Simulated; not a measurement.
Level of theory: DFT PBE, scalar-relativistic, plane waves, PAW. All cells share a 420 eV cutoff and Γ-centred k meshes spaced at most about 0.3 Å⁻¹ (about 0.25 or finer for metals, 2π included). No spin polarisation.

These are static total energies at zero pressure.

Two forms of GeAs₄ were relaxed alike.

A.

```
CELL_PARAMETERS angstrom
5.30285 -2.32538 0.00000
5.30285 2.32538 0.00000
-3.36647 0.00000 5.34186
ATOMIC_POSITIONS crystal
Ge 0.64436 0.35563 0.50000
As 0.41573 0.92641 0.76396
As 0.07358 0.58427 0.23605
As 0.11943 0.03821 0.32710
As 0.96179 0.88057 0.67290
```

B.

```
CELL_PARAMETERS angstrom
3.68563 -4.14218 0.00000
3.68563 4.14218 0.00000
0.00000 0.00000 7.21480
ATOMIC_POSITIONS crystal
Ge 0.82454 0.17546 0.25000
Ge 0.17546 0.82454 0.75000
As 0.49179 0.50821 0.25000
As 0.50821 0.49179 0.75000
As 0.16045 0.83954 0.25000
As 0.83954 0.16045 0.75000
As 0.77966 0.77966 0.00000
As 0.22034 0.22034 0.50000
As 0.22034 0.22034 0.00000
As 0.77966 0.77966 0.50000
```

Problem. Which is lower in energy, and by how much?

Solution. A is lower, by 143 meV/atom. A has space group C2 (No. 5), 26.3 Å³/atom and a gap of 0.28 eV on its mesh; B has space group Cmcm (No. 63), 22.0 Å³/atom and no gap. Counting As atoms around Ge (those within 1.25 times the shortest such distance or 1.15 times the sum of covalent radii, 1.27 where that leaves under three), A has Ge 4 and B has Ge 6. A holds As–As units of three or more atoms (shortest 2.57 Å); in B the shortest As–As distance is 2.74 Å, near bonding range too. Even the lower one lies +0.16 eV/atom against the reference forms of the elements (uncorrected), so neither is stable at this level. Origin: A, invented, then shaken at random and relaxed again; B, invented.

Weakly bound directions are ill-defined at this level, which has no dispersion term (C2), and this can change margins and order among such cells. Kohn–Sham gaps at this level usually fall short of measured ones. Cells relaxed within their symmetry can be saddle points.
